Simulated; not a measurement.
Method: DFT PBE, scalar-relativistic, plane waves, PAW. Each cell gets a short relaxation within its symmetry: 420 eV, a coarse mesh through Γ, smearing of 0.2 eV, at most 16 steps to 0.08 eV/Å and 0.8 GPa. Magnetic atoms start with parallel moments. Energies are free energies per atom, good to about 0.1 eV/atom between metallic cells, end volumes are rough, and groups of ends are read at 0.1 Å.

Two trial cells of GaCo, not yet relaxed:

A.

```cif
data_structure
_symmetry_space_group_name_H-M 'Pm-3m'
_symmetry_Int_Tables_number 221
_cell_length_a 3.1900
_cell_length_b 3.1900
_cell_length_c 3.1900
_cell_angle_alpha 90.000
_cell_angle_beta 90.000
_cell_angle_gamma 90.000
_cell_volume 32.46
loop_
_atom_site_label
_atom_site_type_symbol
_atom_site_symmetry_multiplicity
_atom_site_Wyckoff_symbol
_atom_site_fract_x
_atom_site_fract_y
_atom_site_fract_z
_atom_site_occupancy
Ga1 Ga 1 b 0.50000 0.50000 0.50000 1
Co1 Co 1 a 0.00000 0.00000 0.00000 1
```

B.

```cif
data_structure
_symmetry_space_group_name_H-M 'F-43m'
_symmetry_Int_Tables_number 216
_cell_length_a 5.0506
_cell_length_b 5.0506
_cell_length_c 5.0506
_cell_angle_alpha 90.000
_cell_angle_beta 90.000
_cell_angle_gamma 90.000
_cell_volume 128.83
loop_
_atom_site_label
_atom_site_type_symbol
_atom_site_symmetry_multiplicity
_atom_site_Wyckoff_symbol
_atom_site_fract_x
_atom_site_fract_y
_atom_site_fract_z
_atom_site_occupancy
Ga1 Ga 4 a 0.00000 0.00000 0.00000 1
Co1 Co 4 c 0.25000 0.25000 0.25000 1
```

Question: Compare their energies before and after the relaxation.

Answer: As given, A is lower by 0.78 eV/atom. Relaxed, A is lower by 1.09 eV/atom, so the order holds. A goes from Pm-3m at 16.2 Å³/atom to Pm-3m at 11.9 Å³/atom and gains 0.45 eV/atom. B goes from F-43m at 16.1 Å³/atom to F-43m at 18.8 Å³/atom and gains 0.13 eV/atom. The closest pair in A goes from Ga–Co at 2.76 Å to Ga–Co at 2.49 Å. The closest pair in B goes from Ga–Co at 2.19 Å to Ga–Co at 2.30 Å. At the end: counting all near atoms (those within 1.25 times the shortest distance at each site; a plus sign parts nearer from farther groups), A has Ga 8+6, Co 8+6 and B has Ga 4, Co 4.

Other magnetic orders may lie lower.

Of two of the runs behind this (PBE cell relaxation; inputs of 2 atoms), the shorter took 11 s of wall time and the longer 23 s, on one thread of Arm Neoverse V1. Launch command: `dft run input.yaml --threads 1 --pin off --max-ram 2560MiB --backend cpu --events-out ev --progress --plain --runs-dir out`. The hosts were shared, so the times are rough. The program was a development build.
